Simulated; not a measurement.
Method: PBEsol, scalar-relativistic; no spin polarisation; PAW, 420 eV, Γ-centred 8×8×6 mesh, 0.05 eV Gaussian smearing; PAW files: the program's generated set soft_2.

The calculation on ZrX, where X is one element, gave:

```
Space group                                           : P6_3/mmc (No. 194)
Conventional cell                                     : a = 4.247 Å, b = 4.247 Å, c = 6.775 Å, α = 90.00°, β = 90.00°, γ = 120.00°
Volume                                                : 26.45 Å³/atom
Band gap                                              : zero (metallic)
Density of states at the Fermi level                  : 0.64 states/(eV·atom)
Formation energy from the elements (0 K, uncorrected) : -0.35 eV/atom
Bulk modulus (Birch–Murnaghan)                        : 86 GPa
Pressure derivative B0′                               : 4.1
```

Sites: Zr on 2a, X on 2c.

**Question.** Which element is X?
A. Tl
B. Pb
C. Bi
D. At

**Answer.** C. X is Bi, so the compound is ZrBi.

The start was a prototype's sites filled with these elements. The Crystallography Open Database lists the compound in space group Cmcm, so this is a trial structure.

Spin–orbit coupling, which matters for such heavy elements, is left out.

Wall times with 4 atoms in the input, where recorded: PBEsol fixed-volume relaxation (4 runs), 13 to 16 s each; PBEsol single point, 23 s. They ran on 4 threads of Arm Neoverse N1. The times give a sense of scale, and aren't a controlled comparison. The hosts were shared with other jobs. The program was a development build.
